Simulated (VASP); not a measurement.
# InGaAs2 (Cm) in VASP: notebook

Aim: see how the results for InGaAs2 move with the level of theory and the settings. Levels: PBEsol, LDA. Tasks: relaxation of cell and atoms.

All numbers are computed with VASP 6.6.1; they aren't measurements. Logs are shortened: lines on timing, memory, paths and dates and some standing lists are left out, and cuts for length are marked.

## Step 1: The structure

It takes space group Cm (No. 8, monoclinic). Conventional cell: a = 13.904 Å, b = 4.192 Å, c = 7.261 Å, α = 90.00°, β = 100.02°, γ = 90.00°. Around Ga (site symmetry m) lie 4 As at 2.57 Å. Around Ga (site symmetry m) lie 4 As at 2.57 Å. In (site symmetry m) is surrounded by 4 As at 2.57 Å. In (site symmetry m) is surrounded by 4 As at 2.57 Å. As (site symmetry m) is surrounded by 3 Ga at 2.57 Å and 1 In at 2.57 Å. As (site symmetry m) has 2 Ga at 2.57 Å and 2 In at 2.57 Å as nearest neighbours. As (site symmetry m) is surrounded by 3 In at 2.57 Å and 1 Ga at 2.57 Å. As (site symmetry m) is surrounded by 2 In at 2.57 Å and 2 Ga at 2.57 Å.

The cell comes from a database or a generator and needn't be the stable form of this composition.

## Step 2: Relaxation of cell and atoms, PBEsol

INCAR

```
PREC     = Accurate       # precision mode
ENCUT    = 600            # plane-wave cutoff, eV
EDIFF    = 1E-7           # SCF threshold, eV
ISMEAR   = 0              # smearing method
SIGMA    = 0.02           # smearing width, eV
LREAL    = False          # projectors in reciprocal space
LASPH    = True           # aspherical terms in the spheres
NELM     = 80             # most SCF steps
ALGO     = Normal         # electronic algorithm
ISIF     = 3              # what is computed and relaxed
LWAVE    = False          # write WAVECAR
LCHARG   = False          # write CHGCAR
GGA      = PS             # functional
IBRION   = 2              # ionic algorithm
NSW      = 40             # ionic steps
EDIFFG   = -0.01          # ionic threshold
KPAR     = 2
```

KPOINTS

```
regular mesh
0
Gamma
  2 2 2
```

POSCAR

```
InGaAs2
1.0
   -2.9643263600     -5.9286527100     -2.9643263600
   -5.9286527100      2.9643263600      2.9643263600
    0.0000000000      5.9286527100     -5.9286527100
Ga In As
4 4 8
Direct
    0.6250000000      0.4375000000      0.6562500000
    0.1250000000      0.1875000000      0.7812500000
    0.6250000000      0.4375000000      0.1562500000
    0.1250000000      0.1875000000      0.2812500000
    0.6250000000      0.9375000000      0.9062500000
    0.6250000000      0.9375000000      0.4062500000
    0.1250000000      0.6875000000      0.5312500000
    0.1250000000      0.6875000000      0.0312500000
    0.5000000000      0.2500000000      0.8750000000
    0.5000000000      0.2500000000      0.3750000000
    0.0000000000      0.0000000000      0.5000000000
    0.0000000000      0.0000000000      0.0000000000
    0.5000000000      0.7500000000      0.6250000000
    0.0000000000      0.5000000000      0.7500000000
    0.5000000000      0.7500000000      0.1250000000
    0.0000000000      0.5000000000      0.2500000000
```

Potentials or basis: VASP PAW PBE potentials, release 64 (Ga_d, In_d, As).

Command:

```sh
$ cat potpaw_PBE.64/Ga_d/POTCAR potpaw_PBE.64/In_d/POTCAR potpaw_PBE.64/As/POTCAR > POTCAR
$ mpirun -np 8 vasp_std > vasp.out
```

OUTCAR:

```text
PREC = Accurate
   ENCUT = 600
   EDIFF = 1E-7
   ISMEAR = 0
   LREAL = False
   LASPH = True
   NELM = 80
   ISIF = 3
   GGA = PS
   IBRION = 2
   NSW = 40
   EDIFFG = -0.01

 ion  position               nearest neighbor table
   1  0.625  0.438  0.656-   9 2.57  10 2.57  13 2.57  14 2.57
   2  0.125  0.188  0.781-  12 2.57  11 2.57   9 2.57  14 2.57
   3  0.625  0.438  0.156-  10 2.57   9 2.57  15 2.57  16 2.57
   4  0.125  0.188  0.281-  11 2.57  12 2.57  10 2.57  16 2.57
   5  0.625  0.938  0.906-  15 2.57  13 2.57   9 2.57  12 2.57
   6  0.625  0.938  0.406-  13 2.57  15 2.57  10 2.57  11 2.57
[... 8 lines left out ...]
  15  0.500  0.750  0.125-   5 2.57   6 2.57   3 2.57   8 2.57
  16  0.000  0.500  0.250-   8 2.57   7 2.57   3 2.57   4 2.57

  LATTYP: Found a triclinic cell.
 ALAT       =     8.3843810691
 B/A-ratio  =     2.1794494727
 C/A-ratio  =     2.5000000008
 COS(alpha) =     0.0229415724
 COS(beta)  =     0.5999999995
 COS(gamma) =     0.8029550684

  Lattice vectors:

 A1 = (   0.0000000000,  -5.9286527100,   5.9286527100)
 A2 = (  -2.9643263500,  -2.9643263500,  17.7859581400)
 A3 = (  -0.0000000100, -20.7502844900,  -2.9643263700)

Analysis of symmetry for initial positions (statically):
=====================================================================
 Subroutine PRICEL returns following result:

  LATTYP: Found a base centered monoclinic cell.
 ALAT       =    13.9039230634
 B/A-ratio  =     0.3015113443
 C/A-ratio  =     0.5222329678
 COS(beta)  =    -0.1740776563

  Lattice vectors:

 A1 = (  -2.9643263600,  -2.9643263550,  -5.9286527150)
 A2 = (  -2.9643263600,  -5.9286527100,  -2.9643263600)
 A3 = (  -5.9286527100,   2.9643263600,   2.9643263600)

   2 primitive cells build up your supercell.

 Routine SETGRP: Setting up the symmetry group for a
 triclinic supercell.

 Subroutine GETGRP returns: Found  1 space group operations
 (whereof  1 operations were pure point group operations)
 out of a pool of  2 trial point group operations.

The static configuration has the point symmetry C_1 .

Analysis of symmetry for dynamics (positions and initial velocities):
=====================================================================
 Subroutine PRICEL returns following result:

  LATTYP: Found a base centered monoclinic cell.
 ALAT       =    13.9039230634
 B/A-ratio  =     0.3015113443
 C/A-ratio  =     0.5222329678
 COS(beta)  =    -0.1740776563

  Lattice vectors:

 A1 = (  -2.9643263600,  -2.9643263550,  -5.9286527150)
 A2 = (  -2.9643263600,  -5.9286527100,  -2.9643263600)
 A3 = (  -5.9286527100,   2.9643263600,   2.9643263600)

   2 primitive cells build up your supercell.

 Routine SETGRP: Setting up the symmetry group for a
 triclinic supercell.

 Subroutine GETGRP returns: Found  1 space group operations
 (whereof  1 operations were pure point group operations)
 out of a pool of  2 trial point group operations.

The dynamic configuration has the point symmetry C_1 .

 Subroutine INISYM returns: Found  1 space group operations
 (whereof  1 operations are pure point group operations),
 and found     2 'primitive' translations

----------------------------------------------------------------------------------------

                                     Primitive cell

  volume of cell :     208.3858

  direct lattice vectors                    reciprocal lattice vectors
    -2.964326360 -2.964326355 -5.928652715    -0.042168097  0.126504290 -0.210840483
    -2.964326360 -5.928652710 -2.964326360    -0.042168097 -0.210840483  0.126504290
    -5.928652710  2.964326360  2.964326360    -0.126504290  0.042168097  0.042168097

  length of vectors
     7.261087007  7.261087005  7.261087005     0.249469824  0.249469824  0.139855754

  position of ions in fractional coordinates (direct lattice)
     0.312500000  0.312500000  0.437500000
     0.562500000  0.562500000  0.187500000
     0.812500000  0.812500000  0.937500000
     0.062500000  0.062500000  0.687500000
     0.750000000  0.750000000  0.250000000
     0.000000000  1.000000000  0.000000000
     0.250000000  0.250000000  0.750000000
     0.500000000  0.500000000  0.500000000

  ion indices of the primitive-cell ions
   primitive index   ion index
                 1           1
                 2           2
                 3           5
                 4           7
                 5           9
                 6          11
                 7          13
                 8          14

----------------------------------------------------------------------------------------

 KPOINTS: regular mesh

Automatic generation of k-mesh.
 Grid dimensions read from file:
 generate k-points for:    2    2    2

 Generating k-lattice:

  Cartesian coordinates                     Fractional coordinates (reciprocal lattice)
    -0.042168097 -0.042168097 -0.042168097     0.500000000  0.000000000  0.000000000
    -0.063252145  0.021084048  0.021084048     0.000000000  0.500000000  0.000000000
    -0.010542024  0.031626072 -0.052710121    -0.000000000  0.000000000  0.500000000

  Length of vectors
     0.073037286  0.069927877  0.062367456

  Shift w.r.t. Gamma in fractional coordinates (k-lattice)
     0.000000000  0.000000000  0.000000000

 Subroutine IBZKPT returns following result:
 ===========================================

 Found      8 irreducible k-points:

 Following reciprocal coordinates:
            Coordinates               Weight
  0.000000  0.000000  0.000000      1.000000
  0.500000  0.000000  0.000000      1.000000
  0.000000  0.500000  0.000000      1.000000
  0.500000  0.500000  0.000000      1.000000
  0.000000  0.000000  0.500000      1.000000
  0.500000  0.000000  0.500000      1.000000
  0.000000  0.500000  0.500000      1.000000
  0.500000  0.500000  0.500000      1.000000
   k-points           NKPTS =      8   k-points in BZ     NKDIM =      8   number of bands    NBANDS=     88
   number of dos      NEDOS =    301   number of ions     NIONS =     16
   total plane-waves  NPLWV = 252000
   dimension x,y,z NGX =    60 NGY =   60 NGZ =   70
   dimension x,y,z NGXF=   120 NGYF=  120 NGZF=  140
   ions per type =               4   4   8
   NGX,Y,Z   is equivalent  to a cutoff of  13.74, 13.74, 13.88 a.u.
   NGXF,Y,Z  is equivalent  to a cutoff of  27.47, 27.47, 27.76 a.u.
 SYSTEM =  unknown system
   PREC   = accura    normal or accurate (medium, high low for compatibility)
   ISTART =      0    job   : 0-new  1-cont  2-samecut
   ICHARG =      2    charge: 1-file 2-atom 10-const
   ISPIN  =      1    spin polarized calculation?
   LNONCOLLINEAR =      F non collinear calculations
   LSORBIT =      F    spin-orbit coupling
   LASPH  =      T    aspherical Exc in radial PAW
   ENCUT  =  600.0 eV  44.10 Ry    6.64 a.u.  14.50 14.50 16.75*2*pi/ulx,y,z
   NELM   =     80;   NELMIN=  2; NELMDL= -5     # of ELM steps
   EDIFF  = 0.1E-06   stopping-criterion for ELM
   LREAL  =      F    real-space projection
   EDIFFG = -.1E-01   stopping-criterion for IOM
   NSW    =     40    number of steps for IOM
   IBRION =      2    ionic relax: 0-MD 1-quasi-New 2-CG
   NFREE  =      1    steps in history (QN), initial steepest desc. (CG)
   ISIF   =      3    stress and relaxation
   ISYM   =      2    0-nonsym 1-usesym 2-fastsym
   POTIM  = 0.5000    time-step for ionic-motion
   TEBEG  =    0.0;   TEEND  =   0.0 temperature during run
   PSTRESS=    0.0 pullay stress
   NELECT =     144.0000    total number of electrons
   NUPDOWN=      -1.0000    fix difference up-down
   EMIN   =  10.00;   EMAX   =-10.00  energy-range for DOS
   EFERMI =   0.00;   METHOD = LEGACY
   ISMEAR =     0;   SIGMA  =   0.02  broadening in eV -4-tet -1-fermi 0-gaus
   EFERMI_NEDOS =   21; number of points for ismear=-14 and -15
   IALGO  =     38    algorithm
   IMIX   =      4    mixing-type and parameters
     AMIX     =   0.40;   BMIX     =  1.00
     AMIX_MAG =   1.60;   BMIX_MAG =  1.00
  volume/ion in A,a.u.               =      26.05       175.78
  Fermi-wavevector in a.u.,A,eV,Ry     =   1.148761  2.170843 17.954951  1.319652
  Thomas-Fermi vector in A             =   2.285434
   LORBIT       =      0    0 simple, 1 ext, 2 COOP (PROOUT), +10 PAW based schemes
   GGA     = PS    functional components
   LHFCALC =     F    Hartree Fock is set to
   AEXX    =    0.0000 exact exchange contribution
   IVDW    =     0    specifies the selected vdW correction
   LEPSILON=     F    determine dielectric tensor
   LRPA    =     F    only Hartree local field effects (RPA)
 conjugate gradient relaxation of ions
 non-spin polarized calculation
 Gauss-broadening in eV      SIGMA  =   0.02
  energy-cutoff  :      600.00
  volume of cell :      416.77
 maximum number of plane-waves:     13953
 NGX is ok and might be reduce to    60
   NGX = 29   NGY = 29   NGZ = 33

--------------------------------------- Ionic step        1  -------------------------------------------

 number of electron     143.9999990 magnetization

 Free energy of the ion-electron system (eV)
  ---------------------------------------------------
  ext. energy  EPLUGINS =         0.00000000
  ---------------------------------------------------
  free energy    TOTEN  =       -68.95839514 eV

  energy without entropy =      -68.95458119  energy(sigma->0) =      -68.95648816

------------------------ aborting loop because EDIFF is reached ----------------------------------------

  FORCE on cell =-STRESS in cart. coord.  units (eV):
  Direction    XX          YY          ZZ          XY          YZ          ZX
  --------------------------------------------------------------------------------------
  -------------------------------------------------------------------------------------
  Total       -1.8027441     -0.7039958     -0.7159510     -0.0280152     -1.0619066     -0.0735602
  in kB       -6.9302137     -2.7063417     -2.7523006     -0.1076976     -4.0822431     -0.2827844
  external PRESSURE =      -4.1296187 kB  Pullay stress =       0.0000000 kB
[... 131 lines left out ...]
  FREE ENERGIE OF THE ION-ELECTRON SYSTEM (eV)
  ---------------------------------------------------
  free  energy   TOTEN  =       -69.5943325593 eV

  energy  without entropy=      -69.5915978349  energy(sigma->0) =      -69.59296520

[... ionic steps 4 to 16 ...]

--------------------------------------- Ionic step       17  -------------------------------------------

 number of electron     143.9999986 magnetization

------------------------ aborting loop because EDIFF is reached ----------------------------------------

  FORCE on cell =-STRESS in cart. coord.  units (eV):
  Direction    XX          YY          ZZ          XY          YZ          ZX
  --------------------------------------------------------------------------------------
  -------------------------------------------------------------------------------------
  Total        0.0998317      0.0183542      0.1314826     -0.0000087     -0.0119458     -0.0264230
  in kB        0.3922848      0.0721222      0.5166558     -0.0000343     -0.0469404     -0.1038281
  external PRESSURE =       0.3270209 kB  Pullay stress =       0.0000000 kB
[... 85 lines left out ...]
  energy  without entropy=      -69.6756094637  energy(sigma->0) =      -69.67564032

--------------------------------------- Ionic step       19  -------------------------------------------

 number of electron     143.9999987 magnetization

 Free energy of the ion-electron system (eV)
  ---------------------------------------------------
  ext. energy  EPLUGINS =         0.00000000
  ---------------------------------------------------
  free energy    TOTEN  =       -69.67581896 eV

  energy without entropy =      -69.67575075  energy(sigma->0) =      -69.67578486

 E-fermi :   3.9969     XC(G=0):  -9.4456

 val. band max:        3.9583636857   @ k =   0.0000   0.0000   0.0000
 cond. band min:       4.0355355375   @ k =   0.0000   0.0000   0.0000
 fundamental gap:      0.0771718517
 Fermi energy:         3.9969496792

 k-point     1 :       0.0000    0.0000    0.0000
  band No.  band energies     occupation
      1     -10.8197      2.00000
      2     -10.8158      2.00000
      3     -10.8042      2.00000
      4     -10.7989      2.00000
      5     -10.7965      2.00000
      6     -10.7797      2.00000
[... 685 lines left out ...]
     83       7.3297      0.00000
     84       7.3297      0.00000
 [bands above 84 left out]

------------------------ aborting loop because EDIFF is reached ----------------------------------------

  FORCE on cell =-STRESS in cart. coord.  units (eV):
  Direction    XX          YY          ZZ          XY          YZ          ZX
  --------------------------------------------------------------------------------------
  -------------------------------------------------------------------------------------
  Total        0.0236206     -0.0963041     -0.0200785     -0.0116558      0.0360351     -0.0169316
  in kB        0.0927467     -0.3781392     -0.0788386     -0.0457666      0.1414923     -0.0664822
  external PRESSURE =      -0.1214104 kB  Pullay stress =       0.0000000 kB
[... 31 lines left out ...]
  FREE ENERGIE OF THE ION-ELECTRON SYSTEM (eV)
  ---------------------------------------------------
  free  energy   TOTEN  =       -69.6758189639 eV

  energy  without entropy=      -69.6757507485  energy(sigma->0) =      -69.67578486

 reached required accuracy - stopping structural energy minimisation
```

Run time: 26 min. Hardware: 8 MPI ranks of Intel Xeon Platinum 8259CL at 2.50GHz (Skylake/Cascade Lake), shared host; peak memory 0.36 GiB.

Results:

- Free energy: -69.6758 eV
- Relaxed volume: 25.50 Å³/atom
- Relaxed cell: a = 7.211 Å, b = 7.203 Å, c = 8.338 Å, α = 89.64°, β = 106.83°, γ = 99.81°
- Space group after relaxing (to 0.05 Å): P1 (No. 1)
- Energy gained by relaxing: 44.8 meV/atom
- Ionic steps: 19
- Pressure after relaxing: 0.0 GPa
- Largest force after relaxing: 0.009 eV/Å
- Band gap on the k mesh: 0.08 eV

Forces in eV/Å, atoms in the order of the input:
```
Ga   0.003  0.004  0.003
Ga   0.000 -0.003 -0.001
Ga   0.003  0.004  0.003
Ga   0.000 -0.003 -0.001
In  -0.003  0.004  0.001
In  -0.003  0.004  0.001
In  -0.008 -0.001 -0.004
In  -0.008 -0.001 -0.004
As  -0.005 -0.003  0.000
As  -0.005 -0.003  0.000
As   0.000 -0.003 -0.002
As   0.000 -0.003 -0.002
As   0.008  0.004  0.003
As   0.003 -0.003 -0.001
As   0.008  0.004  0.003
As   0.003 -0.003 -0.001
```

The path:
| step | energy change (eV) | largest force (eV/Å) | pressure (GPa) | volume (Å³) |
| --- | --- | --- | --- | --- |
| 1 | 0.0000 | 1.3035 | -0.41 | 416.77 |
| 2 | -0.4444 | 0.7277 | -0.29 | 412.73 |
| 3 | -0.6359 | 0.4691 | 0.13 | 407.58 |
| 4 | -0.6369 | 0.4382 | 0.09 | 407.93 |
| 5 | -0.6908 | 0.2654 | -0.05 | 408.32 |
| 6 | -0.6927 | 0.2657 | -0.07 | 408.41 |
| 7 | -0.7080 | 0.0978 | 0.01 | 407.71 |
| 8 | -0.7081 | 0.0906 | 0.00 | 407.76 |
| 9 | -0.7105 | 0.0574 | 0.01 | 407.71 |
| 10 | -0.7114 | 0.0743 | 0.01 | 407.66 |
| 11 | -0.7131 | 0.0658 | 0.02 | 407.72 |
| 12 | -0.7152 | 0.0739 | 0.01 | 407.84 |
| 13 | -0.7154 | 0.0755 | 0.00 | 407.88 |
| 14 | -0.7169 | 0.0246 | -0.01 | 408.00 |
| 15 | -0.7169 | 0.0205 | -0.01 | 408.01 |
| 16 | -0.7171 | 0.0120 | 0.01 | 407.89 |
| 17 | -0.7173 | 0.0123 | 0.03 | 407.73 |
| 18 | -0.7173 | 0.0147 | 0.04 | 407.69 |
| 19 | -0.7174 | 0.0094 | -0.01 | 408.04 |

Final structure:
```yaml
crystal:
  lattice:
    - [-2.93151, -5.89377, -2.94387]
    - [-5.87645, 2.96098, 2.92890]
    - [-0.02347, 5.90505, -5.88680]
  atoms:
    - { symbol: Ga, position: [0.62041, 0.43202, 0.65423] }
    - { symbol: Ga, position: [0.12942, 0.19365, 0.78169] }
    - { symbol: Ga, position: [0.62041, 0.43202, 0.15423] }
    - { symbol: Ga, position: [0.12942, 0.19365, 0.28169] }
    - { symbol: In, position: [0.63106, 0.94443, 0.90711] }
    - { symbol: In, position: [0.63106, 0.94443, 0.40711] }
    - { symbol: In, position: [0.12152, 0.68339, 0.52943] }
    - { symbol: In, position: [0.12152, 0.68339, 0.02943] }
    - { symbol: As, position: [0.49108, 0.26261, 0.87356] }
    - { symbol: As, position: [0.49108, 0.26261, 0.37356] }
    - { symbol: As, position: [0.01766, 0.01754, 0.50522] }
    - { symbol: As, position: [0.01766, 0.01754, 0.00522] }
    - { symbol: As, position: [0.50745, 0.73573, 0.62777] }
    - { symbol: As, position: [0.98141, 0.48062, 0.74599] }
    - { symbol: As, position: [0.50745, 0.73573, 0.12777] }
    - { symbol: As, position: [0.98141, 0.48062, 0.24599] }
```

Levels at points of the mesh, in eV from the valence-band top:
```tsv
k point	band 68	band 69	band 70	band 71	band 72	band 73	band 74	band 75	band 76	band 77
(0.00, 0.00, 0.00)	-1.02	-0.88	-0.12	-0.04	0.00	0.08	0.80	2.16	2.17	2.68
(0.50, 0.00, 0.00)	-1.04	-0.63	-0.61	-0.52	-0.43	0.77	1.11	1.30	1.54	1.83
(0.00, 0.50, 0.00)	-1.04	-1.03	-0.98	-0.94	-0.76	0.88	1.44	1.77	1.86	1.98
(0.50, 0.50, 0.00)	-1.64	-1.04	-1.00	-0.78	-0.42	0.79	1.42	1.65	1.76	1.77
(0.00, 0.00, 0.50)	-1.62	-1.07	-1.07	-0.51	-0.51	2.04	2.04	2.54	2.54	2.82
(0.50, 0.00, 0.50)	-1.48	-1.31	-1.31	-1.01	-1.01	2.14	2.14	2.47	2.47	2.59
(0.00, 0.50, 0.50)	-1.58	-0.92	-0.92	-0.75	-0.75	1.94	1.94	2.42	2.42	2.75
(0.50, 0.50, 0.50)	-1.71	-1.59	-1.59	-1.26	-1.26	2.17	2.17	2.27	2.27	2.56
```

Caveat: the k mesh is coarse (spacing up to 0.46 Å⁻¹), so the values aren't converged; the PAW data sets were made with another functional, which shifts forces and pressure a little; spin-orbit coupling is left out, which moves the levels of the heavy elements.

(Part 1 of 2 ends here.)
